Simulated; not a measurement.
Start of a relaxation of MgZnTe2:

```cif
data_structure
_symmetry_space_group_name_H-M 'P 1'
_symmetry_Int_Tables_number 1
_cell_length_a 4.1461
_cell_length_b 4.1461
_cell_length_c 5.8634
_cell_angle_alpha 90.000
_cell_angle_beta 90.000
_cell_angle_gamma 90.000
_cell_volume 100.79
loop_
_atom_site_label
_atom_site_type_symbol
_atom_site_fract_x
_atom_site_fract_y
_atom_site_fract_z
_atom_site_occupancy
Mg1 Mg 0.50000 0.50000 0.50000 1
Zn1 Zn 0.00000 0.00000 0.00000 1
Te1 Te 0.50000 0.00000 0.75000 1
Te2 Te 0.00000 0.50000 0.25000 1
```

All numbers below come from DFT PBE, scalar-relativistic, plane waves, PAW. Cutoff 420 eV, Gaussian smearing, Γ-centred meshes. Cell and atoms relax first on a coarse mesh and then on a converged one. In between, the cell is made exact in the group found at 0.06 Å. The steps can't lower the symmetry of their start. No spin polarisation.

A guess keeps its type if space group and coordination stay and the shape of the cell changes little (axis ratios within about 15 %, angles within 6°); the volume may change.

Question: Does this structure survive the relaxation?

Answer: It keeps its type. The symmetry stays P-4m2 (No. 115). The volume per atom grows by 26.9 %, from 25.2 to 32.0 Å³. The shortest distance goes from 2.54 Å (Mg–Te and Zn–Te) to 2.70 Å (Zn–Te). The ratio c/a of the conventional cell changes by a factor of 1.01. Counting neighbours within 15 % of an atom's shortest distance, the start has Mg 4, Te 4, Zn 4 and the end Mg 4, Te 4, Zn 4.

The last run used a 6×6×4 mesh (in the run's order of axes) for its 4-atom cell and Gaussian smearing of 0.02 eV. These runs have no spin–orbit coupling, which can matter for Te. A later test with randomly moved atoms came back to the same energy, though modes that don't fit the test's cell weren't probed.

Wall time of the runs with 4 atoms in the input, where recorded: PBE single point, 2.2 s; PBE cell relaxation (2 runs), 13 to 17 s each. They ran on one thread of AMD EPYC 9R45 (Zen 5). Launch command: `dft run input.yaml --threads 1 --pin off --max-ram 2560MiB --backend cpu --events-out ev --progress --plain --runs-dir out`. This isn't a like-for-like benchmark. The hosts were shared, and the program was a development build.
